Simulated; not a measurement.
# BN, 2 atoms: a single-point run on a GPU

The task is a converged self-consistent solution for BN in a cell of 2 atoms. How long does it take, and what comes out?

Computed with a development build (DFT, HSE06, PAW, task scf, unless a step's input says otherwise).

### Step 1. Starting point

It takes space group P-6m2 (No. 187, hexagonal). The conventional cell has a = 2.512 Å, b = 2.512 Å, c = 12.000 Å, α = 90.00°, β = 90.00°, γ = 120.00°. B (site symmetry -6m2) has 3 N at 1.45 Å as nearest neighbours. Around N (site symmetry -6m2) lie 3 B at 1.45 Å.

Structure file:

```cif
data_structure
_symmetry_space_group_name_H-M 'P 1'
_symmetry_Int_Tables_number 1
_cell_length_a 2.5120
_cell_length_b 2.5120
_cell_length_c 12.0000
_cell_angle_alpha 90.000
_cell_angle_beta 90.000
_cell_angle_gamma 120.000
_cell_volume 65.58
loop_
_atom_site_label
_atom_site_type_symbol
_atom_site_fract_x
_atom_site_fract_y
_atom_site_fract_z
_atom_site_occupancy
B1 B 0.33333 0.66667 0.50000 1
N1 N 0.66667 0.33333 0.50000 1
```

### Step 2. The run

The input, input.yaml:

```yaml
accuracy: medium
crystal:
  lattice:
    - [2.5120000000, 0.0000000000, 0.0000000000]
    - [-1.2560000000, 2.1754558143, 0.0000000000]
    - [0.0000000000, 0.0000000000, 12.0000000000]
  atoms:
    - { symbol: B, position: [0.333333333333, 0.666666666667, 0.500000000000] }
    - { symbol: N, position: [0.666666666667, 0.333333333333, 0.500000000000] }
kpoints:
  mp_grid: { grid: [6, 6, 1] }
hamiltonian:
  xc: hse06
  pseudopotentials: { kind: paw, root: pseudopotentials }
scf:
  occupations: { method: fixed }
  n_bands: 22
  max_iter: 400
  convergence: { dr2_threshold: 1.0e-14 eV }
  exx: { energy_threshold: 1.0e-12 eV, max_outer_iter: 100 }
output:
  optics: {}
```

On the command line:

```console
$ dft run input.yaml --threads 8 --events-out ev
```

The file ev holds the program's event stream: a line an event, wall_s in seconds from launch. Shown abridged and rounded, without the events on hardware, phases and memory, routine notices, empty fields, tables of k points and occupations, and bookkeeping fields. The stream was stored slimmed: long arrays are kept only as their count, sum of squares and largest size, and of events that repeat many times not all were kept.

ev, cut to the lines that bear on the results:

```text
{"event":"step_started","wall_s":0.035,"data":{"kind":"scf"}}
{"event":"scf_started","wall_s":0.705,"data":{"index":0,"role":"warmup_semilocal_functional"}}
{"event":"scf_iter","wall_s":1.173,"data":{"iter":1,"output_side_evaluated":false,"harris_foulkes_ev":-544.236652,"e_count_term_ev":0.0,"delta":0.09153,"dr2_ev":5.454579,"dr2_onsite_ev":0.033,"dr2_onsite_gated":true,"dr2_pauli_tau_gated":false,"ethr_ev":0.06821,"mixer_reset":false}}
[...]
{"event":"scf_started","wall_s":1.485,"data":{"index":1,"role":"production"}}
[...]
{"event":"hybrid_cycle","wall_s":3.297,"data":{"n":1,"exchange_loop_cycle":1,"n_ace_builds":2,"fock_grid_precision":"f64","dexx_ev":0.002353,"tail_in_hand":false,"trace_gap_ev":0.0,"free_energy_ev":-542.505984,"orbital_symmetrization_band_energy_change_ev":0.0}}
{"event":"scf_started","wall_s":3.299,"data":{"index":2,"role":"production"}}
[...]
{"event":"scf_started","wall_s":4.036,"data":{"index":3,"role":"production"}}
[...]
{"event":"scf_started","wall_s":4.754,"data":{"index":4,"role":"production"}}
[...]
{"event":"scf_started","wall_s":5.455,"data":{"index":5,"role":"production"}}
[...]
{"event":"scf_started","wall_s":6.124,"data":{"index":6,"role":"production"}}
[...]
{"event":"scf_started","wall_s":6.727,"data":{"index":7,"role":"production"}}
[...]
{"event":"scf_started","wall_s":7.317,"data":{"index":8,"role":"production"}}
[...]
{"event":"exchange_sweep/point","wall_s":10.012,"data":{"swept":0,"total":7,"swept_on_device":0}}
{"event":"exchange_sweep/point","wall_s":11.844,"data":{"swept":1,"total":7,"swept_on_device":1}}
{"event":"exchange_sweep/point","wall_s":12.361,"data":{"swept":2,"total":7,"swept_on_device":2}}
{"event":"exchange_sweep/point","wall_s":12.876,"data":{"swept":3,"total":7,"swept_on_device":3}}
{"event":"exchange_sweep/point","wall_s":13.391,"data":{"swept":4,"total":7,"swept_on_device":4}}
{"event":"exchange_sweep/point","wall_s":13.907,"data":{"swept":5,"total":7,"swept_on_device":5}}
{"event":"exchange_sweep/point","wall_s":14.421,"data":{"swept":6,"total":7,"swept_on_device":6}}
{"event":"exchange_sweep/point","wall_s":14.933,"data":{"swept":7,"total":7,"swept_on_device":7}}
{"event":"finished","wall_s":14.955,"data":{"n_iterations":61,"converged":true,"free_energy_ev":-542.506277,"memory":{"peak_rss_gib":2.545654}}}
{"event":"device_alloc_peak","wall_s":15.011,"data":{"alloc_peak_gib":[6.532781]}}
{"event":"step_finished","wall_s":15.012,"data":{"kind":"scf"}}
```

Run time: 16 s. Hardware: 1 × NVIDIA GB300 with 8 threads of Arm Neoverse V2 (Grace), shared host; peak host memory 2.5 GiB. GPU memory at its peak: 6.5 GiB.

### Step 3. Derived from the events

Where the time went, from the events:

| stage | seconds | share (%) |
| --- | --- | --- |
| start-up | 0.7 | 5 |
| first SCF | 0.77 | 5 |
| all after it | 14 | 90 |

### Step 4. Outcome

```
                   quantity                                                                           value
                free energy                                                -542.5063 eV (-271.2531 eV/atom)
       electrons solved for                                                                               8
          SCF passes in all                                                                              61
cycles of the exchange loop                                                                               8
                  wall time  16 s (1 × NVIDIA GB300 with 8 threads of Arm Neoverse V2 (Grace), shared host)
```

What this shows: Of the time up to the last event, 90 % went to the work after the first SCF. 
